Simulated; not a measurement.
What a trial cell of Li2Zn relaxes into

The calculation used DFT PBE, scalar-relativistic, plane waves, PAW. Cutoff 420 eV, Γ-centred k mesh, Gaussian smearing, no spin polarisation in the final step.

The start puts Li2Zn on the 3R molybdenite structure type (R3m, No. 160), with Zn in place of Mo, Li in place of S, at a guessed volume.

```xyz
3
Lattice="1.3868 0.8007 5.3695 -1.3868 0.8007 5.3695 0.0000 -1.6014 5.3695" Properties=species:S:1:pos:R:3 pbc="T T T"
Li    0.0000    0.0000   12.0557
Li    0.0000    0.0000    9.4219
Zn    0.0000    0.0000    0.0000
```

Cell and atoms relax at zero pressure; the relaxation can't lower the symmetry of the start. After a coarse first stage the cell is made exact in the group found at 0.06 Å.

Formation energies are uncorrected and refer to the elements' standard structures at the same level.

Q: Which crystal results?

A: It keeps R3m (No. 160). The result has the 3R molybdenite structure. Conventional cell: a = 2.857 Å, c = 21.238 Å. Li on Wyckoff site a (1 atom of the primitive cell) has 3 Zn at 2.80 Å, 6 Li at 2.86 Å and 3 Li at 3.04 Å; around Li on Wyckoff site a (1 atom of the primitive cell) lie 3 Zn at 2.80 Å, 6 Li at 2.86 Å and 3 Li at 3.04 Å; around Zn lie 6 Li at 2.80 Å and 6 Zn at 2.86 Å.

```
Li Zn
1.0
     1.42848    0.82474    7.07946
    -1.42848    0.82474    7.07946
     0.00000   -1.64947    7.07946
Li Zn
2 1
Direct
  0.77323 0.77323 0.77323
  0.56007 0.56007 0.56007
  0.00000 0.00000 0.00000
```

Q: What are its volume, energy, density and gap?

A: The volume per atom is 16.68 Å³. The density is 2.63 g/cm³ and the energy over the elements is -0.06 eV/atom. The gap on the 18×18×18 mesh is 0 eV (a metal).

The final run used a 18×18×18 mesh on its 3-atom cell and 0.10 eV smearing. The k mesh leaves about 4 meV/atom of noise in metals. A structure relaxed within its symmetry needn't be a true minimum.

Cost: 3 runs of about 5.6 core-minutes in all, on Arm Neoverse V1 (shared hosts).